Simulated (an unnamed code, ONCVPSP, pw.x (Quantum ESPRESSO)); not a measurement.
## tungsten (W): does the ONCV potential hold in the solid?

* Element: tungsten (W)
* Generator: ONCVPSP 4.0.1.1 (patched build)
* Type: optimised norm-conserving Vanderbilt (ONCV)
* Functional: PBE
* Relativity: scalar-relativistic
* Frozen core: [Kr] 4d10 4f14
* Valence charge: 14
* Reference configuration: 5s2 5p6 5d4.5 6s1.5
* Partial waves: 5s+6s: rc 1.64 bohr, ncon 3, nbas 8, qcut 8.4 1/bohr, 2 projectors; 5p: rc 1.90 bohr, ncon 3, nbas 6, qcut 9.1 1/bohr, 2 projectors, debl 1.3 Ha; 5d: rc 2.45 bohr, ncon 3, nbas 8, qcut 7.7 1/bohr, 1 projector
* Local potential: polynomial inside 1.50 bohr (lpopt 5, dvloc0 0 Ha)
* Core correction: Teter function, fcfact 4, rcfact 1.15

In the p channel the program set the typed energies aside and used -1.553, 0.250 Ha.

Atomic tests: cutoffs needed: 23 Ha and 27 Ha (the cutoffs (Ha) at which the residual kinetic energy of the hardest occupied pseudo-wave falls to 1 and 0.1 mHa per electron); ghost test: no bound ghost flagged; GHOST(+) flagged for s at 311.3 eV; largest excitation error: -2.2 meV (all-electron minus pseudo) for 5s2 5p6 5d5 6s1, out of 4 test configurations.

Crystal test: sc W in pw.x 7.5, no spin, 12³ k-points, Fermi–Dirac smearing 0.01 Ry, cutoffs 65/260 Ry. The reference is all-electron LAPW (unnamed code) with the same functional, mesh and smearing; V0 and B0 come from Birch–Murnaghan fits to the pressures at five volumes. Errors are pseudo minus all-electron; Δ is the rms difference of the E(V) curves that follow from these fits, minima aligned, over ±6 % about the mean V0. Mesh and smearing are coarse, so the numbers serve the comparison and aren't converged zero-temperature values; the lattice is a test structure that the element need not adopt.

All-electron: a0 = 2.638 Å (V0 = 18.36 Å³/atom), B0 = 216.4 GPa.

Problem. How far does the potential miss the all-electron equation of state?

Solution. mean pressure error (GPa): -2.30; a0 (Å): 2.628; a0 error (%): -0.37; B0 error (%): -0.1; Δ (meV/atom): 9.7.

```
V (Å³/atom)  P all-electron (GPa)  P pseudo (GPa)
     17.612                  9.79            6.98
     18.076                  3.46            0.94
     18.539                 -2.09           -4.35
     19.002                 -6.95           -8.99
     19.466                -11.21          -13.05
```

Problem. At the middle volume, how do free energy and pressure move when the wave cutoff is lowered (ecutrho kept at four times it)?

Solution.

| cutoff (Ry) | shift of F (meV/atom) | shift of P (GPa) |
| --- | --- | --- |
| 29 | +2570.4 | -65.66 |
| 39 | +443.8 | -19.76 |
| 52 | +19.8 | -1.67 |

The run at the middle volume (84 k-points, 7 iterations) took about 17 s on one core of a shared host (Neoverse-N1, 64 threads, 124 GiB, load 56).
